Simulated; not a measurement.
The elements of this relaxed trial crystal are hidden behind letters.

```
lattice vectors (Å)
  -4.2125    4.2125    4.2125
   4.2125   -4.2125    4.2125
   4.2125    4.2125   -4.2125
fractional positions
X 0.0000 0.0000 0.0000
Z 0.5000 0.5000 0.5000
Z 0.5000 0.0000 0.0000
Z 0.0000 0.0000 0.5000
Z 0.0000 0.5000 0.0000
```

Computed with DFT PBE, scalar-relativistic, plane waves, PAW. Settings of the last relaxation (5-atom cell): 420 eV, 6×6×6 k points, Gaussian smearing of 0.10 eV, no spin polarisation.

```
Space group                              : Im-3m (No. 229)
Conventional cell                        : a = 8.425 Å
Volume per atom                          : 59.80 Å³
Density                                  : 3.56 g/cm³
Energy over the elements                 : −0.11 eV/atom
Gap on the 6×6×6 mesh of the 5-atom cell : 0 eV (a metal)
```

Energies are uncorrected and count from the elements' standard states at the same level.

Question: X is an s-block element of period 6 and Z is a p-block element of period 5. Which elements are they?

Answer: X = Cs, Z = I, so the formula is CsI4. Density times volume gives a mean mass of 3.56 × 59.80/1.6605 = 128.2 u per atom, and this set has 128.1 u. Among the elements that the hints allow, noble gases aside, only these give it. Around Cs lie 8 I at 3.65 Å; I is surrounded by 2 Cs at 3.65 Å and 6 I at 4.21 Å.

Spin–orbit coupling, which can matter for I, is left out. An odd number of electrons in the primitive cell allows no gap without spin; a larger cell or a magnetic state could open one. The cell is a metal run without spin; a magnetic state may lie lower. A structure relaxed within its symmetry needn't be a true minimum.

Wall time of the runs with 5 atoms in the input, where recorded: PBE single point, 10 s; PBE cell relaxation (2 runs), 72 to 93 s each. They ran on one thread of Arm Neoverse V1. Launch command: `dft run input.yaml --threads 1 --pin off --max-ram 2048MiB --backend cpu --events-out ev --progress --plain --runs-dir out`. Each time covers all that its run computed. The hosts were shared, so the times are rough. The program was a development build.
